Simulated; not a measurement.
**Structure search for SrErAs3**

All numbers below come from DFT PBE, scalar-relativistic, plane waves, PAW, and for the lanthanide a 4f-in-core norm-conserving potential. All cells share a 770 eV cutoff and Γ-centred k meshes spaced at most about 0.3 Å⁻¹ (about 0.25 or finer for metals, 2π included). No spin polarisation.

The zero of energy is the elements' standard structures at the same level; no fitted shifts are applied.

Temperature and zero-point effects are left out. Larger cells and other orderings weren't all tried, so the list isn't exhaustive. The reference form of As is held partly by dispersion forces, which this level lacks.

Invented guesses were relaxed alike, and ends that match in structure were merged. ΔE counts from the first row. Coordination counts As atoms around Er and Sr (those within 1.25 times the shortest such distance or 1.15 times the sum of covalent radii, 1.27 where that leaves under three; the shortest distance is added where it exceeds 1.18 times the sum of covalent radii). The ends were matched against large subsets of the Crystallography Open Database and the Materials Project, so a missing match doesn't prove that a structure is unreported.

```json
{"#": "1", "reached from": "random cell", "type and space group": "R-3m (No. 166)", "atoms": "5", "Å³/atom": "29.8", "coordination": "Sr 6, Er 6", "ΔE (meV/atom)": "0", "gap on mesh (eV)": "0.00", "in databases": "no match"}
{"#": "2", "reached from": "RbCuBr3 type (Pm-3m)", "type and space group": "cubic perovskite, Pm-3m (No. 221)", "atoms": "5", "Å³/atom": "30.7", "coordination": "Sr 12 from 3.8 Å, Er 6", "ΔE (meV/atom)": "259", "gap on mesh (eV)": "0.00", "in databases": "no match"}
{"#": "3", "reached from": "random cell", "type and space group": "cubic perovskite, Pm-3m (No. 221)", "atoms": "5", "Å³/atom": "31.2", "coordination": "Sr 6, Er 12 from 3.8 Å", "ΔE (meV/atom)": "1210", "gap on mesh (eV)": "0.00", "in databases": "no match"}
{"#": "4", "reached from": "random cell", "type and space group": "P6/mmm (No. 191)", "atoms": "5", "Å³/atom": "36.6", "coordination": "Sr 6, Er 12 from 4.3 Å", "ΔE (meV/atom)": "1316", "gap on mesh (eV)": "0.00", "in databases": "no match"}
```

The lowest: Space group R-3m (No. 166), trigonal, a = 6.368 Å, c = 12.711 Å. Sr has 6 As at 3.18 Å; Er has 6 As at 2.80 Å; around As lie 2 Er at 2.80 Å, 4 As at 3.18 Å and 2 Sr at 3.18 Å. Its energy over the elements is −0.71 eV/atom. A negative formation energy is needed for stability but isn't enough: competing phases decide. An observed structure of this formula, if there is one, may be missing.

```yaml
crystal:
  lattice:
    - [3.18403, 1.83830, 4.23692]
    - [-3.18403, 1.83830, 4.23692]
    - [0.00000, -3.67660, 4.23692]
  atoms:
    - { symbol: Sr, position: [0.50000, 0.50000, 0.50000] }
    - { symbol: Er, position: [0.00000, 0.00000, 0.00000] }
    - { symbol: As, position: [0.00000, 0.00000, 0.50000] }
    - { symbol: As, position: [0.50000, 0.00000, 0.00000] }
    - { symbol: As, position: [0.00000, 0.50000, 0.00000] }
```

The second: Space group Pm-3m (No. 221), cubic, a = 5.356 Å. Sr has 12 As at 3.79 Å; around Er lie 6 As at 2.68 Å; As has 2 Er at 2.68 Å, 4 Sr at 3.79 Å and 8 As at 3.79 Å. Counting As atoms around Er and Sr, the first has Sr 6, Er 6 and the second has Sr 12 from 3.8 Å, Er 6. Cells relaxed within their symmetry can be saddle points. Some candidate types were left out of the draw beforehand, so a known form may be missing.

The lanthanide is trivalent by construction, without f bands, f moments or other valences. The reference runs of the other elements, and any phases without the lanthanide, used 420 eV, which shifts energies against them by under 10 meV/atom. The lanthanide's reference is the lowest of its hcp, dhcp and fcc cells.
